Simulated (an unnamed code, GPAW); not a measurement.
# Photoemission of Si(111) with F on 25 % of the top atoms and H on the rest, part 2 of 4

What would XPS and angle-resolved spectra of Si(111) with F on 25 % of the top atoms and H on the rest look like?

The unnamed code and GPAW 26.7.0; DFT, PBE, plane-wave PAW, default files, scalar-relativistic (the session's first sound run).

So far, ionisation potential, upper face (eV): step 2 (relaxing the atoms) 5.22.

## (3) Layer-resolved bands, DOS and potential

The main run: bands along the zone's path, each state's share in the top and middle regions, the DOS and the planar potential. The cell holds 4 small cells, so the bands are unfolded.

File input.yaml:

```yaml
crystal:
  lattice:
    - [7.6791796437, 0.0, 0.0]
    - [3.8395898218, 6.6503646517, 0.0]
    - [0.0, 0.0, 24.1437769138]
  atoms:
    - { symbol: F, position: [0.0, 0.0, 0.7103870492] }
    - { symbol: H, position: [0.5003379573, -0.0006759146, 0.7061410603] }
    - { symbol: H, position: [-0.0006759146, 0.5003379573, 0.7061410603] }
    - { symbol: H, position: [0.5003379573, 0.5003379573, 0.7061410603] }
    - { symbol: Si, position: [0.0, 0.0, 0.6426013714] }
    - { symbol: Si, position: [0.4998445773, 0.0003108454, 0.6439227473] }
    - { symbol: Si, position: [0.0003108454, 0.4998445773, 0.6439227473] }
    - { symbol: Si, position: [0.4998445773, 0.4998445773, 0.6439227473] }
    - { symbol: Si, position: [0.8326766655, 0.334646669, 0.6116074229] }
    - { symbol: Si, position: [0.3333333333, 0.3333333333, 0.6117854794] }
    - { symbol: Si, position: [0.8326766655, 0.8326766655, 0.6116074229] }
    - { symbol: Si, position: [0.334646669, 0.8326766655, 0.6116074229] }
    - { symbol: Si, position: [0.8335053386, 0.3329893227, 0.5136775384] }
    - { symbol: Si, position: [0.3333333333, 0.3333333333, 0.5139546671] }
    - { symbol: Si, position: [0.8335053386, 0.8335053386, 0.5136775384] }
    - { symbol: Si, position: [0.3329893227, 0.8335053386, 0.5136775384] }
    - { symbol: Si, position: [0.166792088, 0.166792088, 0.4806452123] }
    - { symbol: Si, position: [0.6664158241, 0.166792088, 0.4806452123] }
    - { symbol: Si, position: [0.166792088, 0.6664158241, 0.4806452123] }
    - { symbol: Si, position: [0.6666666667, 0.6666666667, 0.4806390922] }
    - { symbol: Si, position: [0.1666666667, 0.1666666667, 0.382862757] }
    - { symbol: Si, position: [0.6666666667, 0.1666666667, 0.382862757] }
    - { symbol: Si, position: [0.1666666667, 0.6666666667, 0.382862757] }
    - { symbol: Si, position: [0.6666666667, 0.6666666667, 0.382862757] }
    - { symbol: Si, position: [0.0, 0.0, 0.350400852] }
    - { symbol: Si, position: [0.5, 0.0, 0.350400852] }
    - { symbol: Si, position: [0.0, 0.5, 0.350400852] }
    - { symbol: Si, position: [0.5, 0.5, 0.350400852] }
    - { symbol: H, position: [0.0, 0.0, 0.289929783] }
    - { symbol: H, position: [0.5, 0.0, 0.289929783] }
    - { symbol: H, position: [0.0, 0.5, 0.289929783] }
    - { symbol: H, position: [0.5, 0.5, 0.289929783] }
kpoints:
  mp_grid: { grid: [3, 3, 1] }
scf:
  occupations: { method: fermi_dirac, width: 0.02 }
  n_extra_bands: 35
hamiltonian:
  xc: pbe
  pseudopotentials: { kind: paw }
output:
  forces: true
  write_potential: true
  volumetric_format: []
  dos:
    projected:
      site_lists:
        adsorbate: [0, 1, 2, 3]
        layer_1: [4, 5, 6, 7]
        layer_2: [8, 9, 10, 11]
        layer_3: [12, 13, 14, 15]
        middle: [16, 17, 18, 19]
        other_layers: [20, 21, 22, 23, 24, 25, 26, 27, 28, 29, 30, 31]
    de: 0.05
    e_range: [-30, 12]
    method: { smearing: { sigma: 0.12, scheme: gaussian } }
  eigenstates:
    kpoints:
      - [0.33333333, -0.33333333, 0.0]
      - [0.25, -0.375, 0.0]
      - [0.16666667, -0.41666667, 0.0]
      - [0.08333333, -0.45833333, 0.0]
      - [0.0, 0.5, 0.0]
      - [-0.08333333, 0.45833333, 0.0]
      # [... 29 more points ...]
      - [0.25, 0.5, 0.0]
      - [0.29166667, -0.41666667, 0.0]
    e_range: [-8.0, 6.0]
    unfold:
      supercell_matrix: [[2, 0, 0], [0, 2, 0], [0, 0, 1]]
      layers:
        axis: 3
        edges: [0.124256, 0.425838, 0.425938, 0.575644, 0.575744, 0.876058]
efield:
  axis: 3
  dipole_correction: true
```

On the command line:

```
$ dft run input.yaml --threads 8 --pin off --max-ram 24576MiB --backend cpu --events-out ev --progress --plain --runs-dir out
```

Numbers of over 12 decimals in the logs are rounded to 6 here.

Log:

```text
[...]
Crystal: 32 atoms, lattice volume = 1233.007 Å³
Basis set: ecut = 420 eV, 24051 PW (Γ), exchange–correlation on 108×108×324 points (8 copies of the dense FFT grid, shifted against one another)
Bands: 90, of which v1, the nominal top of the filled ones, is band 55 counted from 1 (54 counted from 0)
Symmetry: 6 space group operations
[...]
k-points: 3 of 9 (time reversal used)
[...]
SCF iter   1: F=—  HF=-16178.870618 eV  |F-HF|=—  |Δ(HF+E_count)|=         —  Δρ=1.99e-3  dr2=4.82e-1  ethr=1.77e-3  p=-0.166 e·Å  D=-2.43e-2 V/Å  ΔV_dip=0.59 eV  dr2_dipole=5.53e-3  V_vac-E_F(+/−)=4.30/3.71 eV  ⟨swp⟩=9.0  Hψ=1595  notcnv=0  defer=23
[...]
SCF iter   9: F=-16178.797616 eV  HF=-16178.797616 eV  |F-HF|=1.98e-9  |Δ(HF+E_count)|=   5.99e-8  Δρ=8.16e-7  dr2=1.35e-8  ethr=9.09e-11  p=-0.158 e·Å  D=-2.32e-2 V/Å  ΔV_dip=0.56 eV  dr2_dipole=4.75e-12  V_vac-E_F(+/−)=4.68/4.12 eV  ⟨swp⟩=22.3  Hψ=2626  notcnv=0
SCF 1 converged in 9 iterations: F = -16178.797616 eV  dr2 = 1.35e-8
[...]
NSCF: frozen V_eff on 37 k-points
efield: sawtooth ramp at fractional position 0.9502 (kept from the solve that this one continues, or follows in the run), width 0.1000; the density the first Hamiltonian is built on has a dipole p = -0.158 e·Å; the dipole correction subtracts the counter field D = -2.32e-2 V/Å, which shifts the + side's vacuum level by +0.56 eV against the − side's; the planar-averaged density in the ramp window peaks in size at 1.1e-6 e/Å³
[...]
SCF converged after 9 iterations
Free energy (F): -16178.797616 eV
[...]
Internal energy: -16178.797616 eV  (E = F + TS)
E sigma→0 (E₀):  -16178.797616 eV
Fermi energy:    0.089828 eV
Dipole field:    D = -0.023198 V/Å  (p = -0.158069 e·Å, saw-weighted, corrected)
Work function:   Φ+ = 4.6766 eV   Φ− = 4.1165 eV
[...]
--- Forces (eV/Å), atoms counted from 1 ---
  atom   1  F     -0.00000000    -0.00000000     0.00206054
  atom   2  H     -0.00000000     0.00090910    -0.00118552
  atom   3  H      0.00078730    -0.00045455    -0.00118552
  atom   4  H     -0.00078730    -0.00045455    -0.00118552
  atom   5  Si    -0.00000000    -0.00000000    -0.00124419
  atom   6  Si    -0.00000000     0.00046422    -0.00032513
  atom   7  Si     0.00040203    -0.00023211    -0.00032513
  atom   8  Si    -0.00040203    -0.00023211    -0.00032513
  atom   9  Si     0.00000000    -0.00036772     0.00083711
  atom  10  Si     0.00000000     0.00000000     0.00124342
  atom  11  Si     0.00031846     0.00018386     0.00083711
  atom  12  Si    -0.00031846     0.00018386     0.00083711
  atom  13  Si    -0.00000000     0.00030825     0.00052671
  atom  14  Si    -0.00000000    -0.00000000    -0.00113402
  atom  15  Si    -0.00026695    -0.00015413     0.00052671
  atom  16  Si     0.00026695    -0.00015413     0.00052671
  atom  17  Si    -0.00041957    -0.00024224     0.00007621
  atom  18  Si     0.00041957    -0.00024224     0.00007621
  atom  19  Si    -0.00000000     0.00048448     0.00007621
  atom  20  Si     0.00000000     0.00000000     0.00007353
  atom  21  Si     0.00098998     0.00057156    -0.07350384
  atom  22  Si    -0.00098998     0.00057156    -0.07350384
  atom  23  Si     0.00000000    -0.00114313    -0.07350384
  atom  24  Si    -0.00000000    -0.00000000    -0.07687278
  atom  25  Si     0.00000000     0.00000000     0.85434394
  atom  26  Si     0.00000000    -0.00208766     0.84923741
  atom  27  Si    -0.00180796     0.00104383     0.84923741
  atom  28  Si     0.00180796     0.00104383     0.84923741
  atom  29  H     -0.00000000     0.00000000    -0.77602281
  atom  30  H     -0.00000000    -0.00000511    -0.77647954
  atom  31  H     -0.00000442     0.00000255    -0.77647954
  atom  32  H      0.00000442     0.00000255    -0.77647954
  max |Σ_I F_I| component: 2.10e-6 eV/Å
--- Band table (eV) ---
  k-point 0: bands = [... 51 lower, -0.8900, -0.8900, -0.4547, -0.4547, 0.6270, 0.6601, 0.6601, 1.0676, ... 31 higher]
  k-point 1: bands = [... 51 lower, -1.7335, -1.4907, -1.3793, -0.8513, 0.7838, 1.3617, 1.4762, 1.5982, ... 31 higher]
  k-point 2: bands = [... 51 lower, -2.2158, -1.7671, -1.6246, -1.5967, 1.6798, 2.0552, 2.1090, 2.1330, ... 31 higher]
```

The job ended after 2.4 min (8 threads of Arm Neoverse V1, shared host; peak memory 6.4 GiB; 19 min of CPU time).

Reading the cycles: dr2 is the Hartree energy of the density residual (eV), the measure of convergence; HF is the Harris–Foulkes estimate of the energy, which meets the free energy F at convergence.

Numbers from this step:

* Fermi energy: 0.08983 eV
* zero of energy: valence-band maximum
* share of occupied states in no projected shell: 0.0117 of the occupied states in the window

A(k,E), total over k along the path and E. Zero: valence-band maximum.

Ten even steps from '_' (0.0 eV⁻¹) to '@' (7.6 eV⁻¹), each cell a mean:
```
==--::==--========**--::....::++##------::......____..--====
..::::--++****++--::**==::--++##++==::::--------::..----::..
______..::--==++++****%%@@@@##==::::::....::::::--==--..____
....::..__....::==++============--......______....::++--::..
==----------::::::--====----==--::::::::--......::::....--==
______________________..--::..__::::::::--======----......__
____________________________________........::::::__________
____________________________________________..______________
______________________..::..________________________________
__________________..--++++++--::..__________________________
______________..----++++++++++--::::::::..__________________
______......::--==++==--::::==++====----::::::::::..________
::::::..__..----::--..______..::::::::::----==------::::::..
::::::::====--::--::__________..--::::....::::::----::::::::
::::::----::..--::______________..--::....::::::::--==--::::
--====--::----......................::::............::--==--
----::::::......____________________....::::::::::::::::----
..________....______________________....__________________..
______..::............................::::..........________
____..::....................................________________
::::::......................................::::::::::--::::
::..........____________....__________....................::
```
Columns: k along the path (Å⁻¹) from 0 to 2.58; rows upwards: E (eV) from -7.16 to 4.89.

A(k,E), top over k along the path and E. Zero: valence-band maximum.

Ten even steps from '_' (0.01 eV⁻¹) to '@' (2.44 eV⁻¹), each cell a mean:
```
++--::====++++====**==::::::--++**------::......____..====++
..::::--++**++++--::++==----++**==--..::----::::::::--==::..
______..::::==++**##**%%@@@@##--::::::....::::::::----..____
__....______..::--==----------==--::....______..__--==::..__
--::::::::::::::::--==--::--==----::::::--......::::....::--
______________________::--::......::::::--======--::....____
____________________________________..........::..__________
____________________________________________________________
______________________..::..________________________________
__________________..--++##**==::..__________________________
______________..--==++++--==++==--::::::..__________________
________....::========::..::--==--======--::::::::..________
........__::--::::--..________::::....::--======----::......
::::::::====--::--..____________--::............::--::::::::
..::::====::::--::______________..--::............::==--::..
++++++--::----......................----::::::::::::--==++++
::::............____________________....................::::
..............____..............____........______..........
::::::::--::--------::----------------------------::::::::::
....::::::::::......................::::::::................
::::::::::................................::..::::::::::::::
::::::..::......____..........______........::::::::::::::::
```
Columns: k along the path (Å⁻¹) from 0 to 2.58; rows upwards: E (eV) from -7.16 to 4.89.

A(k,E), middle over k along the path and E. Zero: valence-band maximum.

Ten even steps from '0' (0.01 eV⁻¹) to '9' (2.13 eV⁻¹), each cell a mean:
```
322644444520001462222111001333
112378873153124656434444313221
000234556878998633322222462300
122111235667776532220011127521
655555444465446422344211231256
111000000002431133112444443221
000000000000000001333233310000
000000000000000000001121000000
000000000001321000000000000000
000000000245444321000000000000
000000123357985312321100000000
000122245666346774333333310000
333202543330002334444333354333
444466433300000232323444433444
223332232000000012123334454322
112222222211111222110000013211
333211220000000001211100001333
110003200000000000120000000011
000131000000000000022000000000
001310000000000000001210000000
443111111111111111111134444444
221121000001110000012112211122
```
Columns: k along the path (Å⁻¹) from 0 to 2.58; rows upwards: E (eV) from -7.16 to 4.89.

A(k,E), bottom over k along the path and E. Zero: valence-band maximum.

Ten even steps from '_' (0.01 eV⁻¹) to '@' (2.97 eV⁻¹), each cell a mean:
```
==--::----======++**::......::==##==----::......____..--====
..::::--++**++==::::##==::--**##++==::::----::::::..----::..
______....::==++++++++##@@@@**--::::::......::::::----..____
......______..::--====----------::......__________::--::....
----::::::::::::::::--==----==--::::..::::..____::::__..::--
______________________..::..____..::::::--======--::....____
____________________________________..............__________
____________________________________________________________
________________________....________________________________
__________________..--==**++--....__________________________
______________..::--====--==++--::::....____________________
________......----==--::..::--==----==--::........__________
........__..--::::::..________::::....::----------::........
........--==--..::..____________::..............::::........
..::::----::..--..________________--..............::--::::..
--==++--::----......................--::............::====--
==--::--::..__________________________..::----------------==
____________________________________________________________
____________........____________........____________________
______......................................________________
..............................................::::::::::::::
________..______________________________..............______
```
Columns: k along the path (Å⁻¹) from 0 to 2.58; rows upwards: E (eV) from -7.16 to 4.89.

Peaks of A(k,E) at the labelled points: for each region the eleven nearest the zero at most, each over 6 % of that point's highest, less those above the energy where the solved bands run out; weight and spread sum the levels within three half widths or 0.3 eV, so near peaks share levels. Peaks of the spectral function, the first 40 of 131 rows:

```
point  weight on  E (eV)  A (1/eV)  weight near the peak  rms spread of levels (eV)
    K      total    -4.4     3.432                 0.781                      0.003
    K      total   -3.92     7.375                 2.297                      0.047
    K      total   -3.56     2.584                 1.429                      0.172
    K      total   -3.18     3.249                 0.802                       0.04
    K      total   -2.82     1.445                 0.266                      0.016
    K      total   -2.26     6.652                 1.922                       0.04
    K      total   -1.78     0.534                 0.085                      0.063
    K      total    2.14     2.329                 0.505                          0
    K      total    2.56     7.925                 2.458                       0.08
    K      total    4.48     5.073                 2.706                      0.136
    K      total    4.68     5.293                 2.439                      0.107
    K        top    -4.4     0.549                 0.106                      0.006
    K        top   -3.86     3.273                 1.095                      0.118
    K        top   -3.58     0.983                 0.979                      0.167
    K        top    -3.3     0.575                 0.342                      0.171
    K        top    -3.2      0.61                 0.174                       0.07
    K        top   -2.82     0.798                 0.177                      0.014
    K        top   -2.24     1.543                 0.447                      0.053
    K        top   -1.78     0.211                 0.044                      0.068
    K        top    2.14     0.625                 0.137                          0
    K        top    2.56     2.086                 0.626                      0.073
    K        top    4.48     1.906                 1.037                       0.14
    K     middle    -4.4     2.033                 0.499                      0.001
    K     middle   -3.94     0.826                 0.242                       0.05
    K     middle   -3.56     0.328                  0.15                      0.184
    K     middle   -3.18     1.232                 0.301                      0.026
    K     middle   -2.82      0.39                  0.06                      0.021
    K     middle   -2.26      3.38                 0.981                      0.039
    K     middle   -1.78     0.239                 0.034                      0.047
    K     middle    2.14     1.254                 0.284                          0
    K     middle    2.56     3.118                 0.989                      0.082
    K     middle    4.48     1.122                 0.565                      0.131
    K     middle    4.66     1.093                 0.518                      0.107
    K     bottom    -6.6     2.033                 0.519                      0.011
    K     bottom    -4.4     0.849                 0.176                      0.001
    K     bottom   -3.94     4.351                 1.123                      0.021
    K     bottom   -3.56      1.28                 0.301                      0.105
    K     bottom   -3.18     1.409                  0.33                      0.019
    K     bottom   -2.28     1.877                 0.493                      0.025
    K     bottom    2.14     0.447                 0.084                          0
```

The DOS has structure finer than the step of the table below, so its rows give means over 1 eV, whole bins alone (the curve runs from -26.5 to 4.62 eV). Peaks (eV: height): total -6.6: 26.4, -2.3: 25.6, 3.5: 27.0, 4.3: 43.6; Si 3p -2.9: 21.8, -2.3: 23.2, -1.7: 22.1, 4.3: 22.6; Si 3s -10.6: 8.17, -9.5: 8.39, -9.0: 12.4, -6.6: 10.7; H 1s -6.6: 1.86, -4.0: 3.65, -3.6: 3.27, -2.8: 2.03; F 2p -6.9: 1.51, -5.4: 9.23.

Table of DOS by E, zero at the valence-band maximum; means over each step; values in states/eV/cell:

```
E (eV)  total    Si 3p   Si 3s     H 1s     F 2p     F 2s
   -25   1.65    0.121  0.0656   2.1e-5   0.0202     1.43
   -24  0.354   0.0260  0.0141   4.5e-6  0.00433    0.308
   -23      0        0       0        0        0        0
   -22      0        0       0        0        0        0
   -21      0        0       0        0        0        0
   -20      0        0       0        0        0        0
   -19      0        0       0        0        0        0
   -18      0        0       0        0        0        0
   -17      0        0       0        0        0        0
   -16      0        0       0        0        0        0
   -15      0        0       0        0        0        0
   -14      0        0       0        0        0        0
   -13      0        0       0        0        0        0
   -12  0.167  0.00876   0.153  0.00369   3.1e-4   1.1e-4
   -11   3.97    0.747    3.06    0.113   0.0160  0.00522
   -10   7.32     1.85    5.09    0.253   0.0651   0.0152
    -9   8.50     2.30    5.60    0.354    0.163   0.0245
    -8   5.70     1.59    3.16    0.460    0.412   0.0346
    -7   9.49     3.99    4.02    0.689    0.671   0.0262
    -6   9.05     3.89    2.90    0.809     1.34  0.00494
    -5   6.88     2.54    1.27    0.613     2.36   2.4e-4
    -4   12.8     9.28    1.16     2.07    0.147   2.8e-4
    -3   15.3     13.1   0.763     1.09    0.185   9.0e-4
    -2   18.4     16.8   0.714    0.437    0.149  0.00169
    -1   8.53     7.85   0.116    0.363   0.0598  0.00125
     0   1.88     1.82  5.3e-4   7.0e-5  0.00937        0
     1   2.09     1.19   0.568   0.0372  0.00588  0.00344
     2   11.3     6.19    2.98    0.354   0.0502   0.0234
     3   18.7     10.8    3.29    0.872   0.0516   0.0224
     4   25.6     14.2    2.98    0.996   0.0318  0.00993
```

(Continued in part 3 of 4.)

[Logs are printed without paths, hosts, clocks, repeated set-up lines and the standing remarks that a program may print on its own settings, such as how far it seeks lower states.]

[Hosts, paths, dates, database ids (printed as entryN), source tags and the programs' standing remarks are cut or masked in the printed files.]

[Maps of the electrostatic potential energy from the unnamed code leave out the sawtooth potential of an applied field or a dipole correction, so their vacuum need not be flat; work functions include it.]
